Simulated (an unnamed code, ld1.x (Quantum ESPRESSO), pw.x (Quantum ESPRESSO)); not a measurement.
**Equation-of-state test of one ultrasoft potential (rhenium (Re))**

* Element: Re
* Generator: ld1.x (Quantum ESPRESSO) 7.5
* Type: ultrasoft
* Functional: PBE
* Relativity: scalar-relativistic
* Frozen core: [Xe] 4f14
* Valence charge: 7
* Reference configuration: 5d5 6s2 6p0
* Partial waves: 6s (bound): rcut 2.10, rcutus 2.60 bohr; 6s channel at -0.1 Ry: rcut 2.10, rcutus 2.60 bohr; 6p (bound, empty): rcut 3.45, rcutus 4.25 bohr; 6p channel at 1.7 Ry: rcut 3.45, rcutus 4.25 bohr; 5d (bound): rcut 2.40, rcutus 2.60 bohr; 5d channel at 1.55 Ry: rcut 2.40, rcutus 2.60 bohr
* Local potential: all-electron potential smoothed inside 2.55 bohr (lloc = -1)
* Core correction: a·sin(br)/r model core inside 2.00 bohr
* Augmentation charge: PSQ, inside the norm-conserving radii

Atomic tests: cutoffs needed: 15 Ry and 25 Ry (the cutoffs (Ry, on a coarse ladder) from which the occupation-weighted sum of valence levels, in a spherical-Bessel basis at the reference potential, stays within 10 and 1 mRy of its value at 400 Ry); ghost test: no extra level below or beside the all-electron valence levels (s, p, d, f tested) (spherical-Bessel basis up to 400 Ry, 20 bohr box); configuration tests: 2 of 7 tests not solved or not reliable.

Crystal test: fcc Re in pw.x 7.5, no spin, 14³ k-points, Fermi–Dirac smearing 0.01 Ry, cutoffs 40/320 Ry. The reference is all-electron LAPW (unnamed code) with the same functional, mesh and smearing; V0 and B0 come from Birch–Murnaghan fits to the pressures at five volumes. Errors are pseudo minus all-electron; Δ is the rms difference of the E(V) curves that follow from these fits, minima aligned, over ±6 % about the mean V0. Mesh and smearing are coarse, so the numbers serve the comparison and aren't converged zero-temperature values; the lattice is a test structure that the element need not adopt.

```csv
V (Å³/atom),P all-electron (GPa),P pseudo (GPa)
14.246,21.20,43.54
14.621,10.13,31.69
14.996,0.45,21.38
15.371,-8.00,12.33
15.746,-15.36,4.30
```

All-electron: a0 = 3.916 Å (V0 = 15.01 Å³/atom), B0 = 359.1 GPa.

Pseudopotential: mean pressure error (GPa): +20.96. The pressure does not cross zero within the volumes sampled, so no fit is given. The largest radius (4.25 bohr) exceeds half the bond length (2.62 bohr), so the spheres overlap, which is one possible source of error among others. This is a poor potential for the solid. Atomic configuration tests: 2 of 7 tests not solved or not reliable.

Question: At the middle volume, how do free energy and pressure move when the wave cutoff is lowered (ecutrho held at 320 Ry)?

Answer:

```json
{"cutoff (Ry)": "18", "shift of F (meV/atom)": "+315.4", "shift of P (GPa)": "-2.01"}
{"cutoff (Ry)": "24", "shift of F (meV/atom)": "+33.2", "shift of P (GPa)": "-2.09"}
{"cutoff (Ry)": "32", "shift of F (meV/atom)": "+11.4", "shift of P (GPa)": "-0.14"}
```

The run at the middle volume (104 k-points, 9 iterations) took about 12 s on one core of a shared host (Neoverse-V1, 32 threads, 247 GiB, load 19).
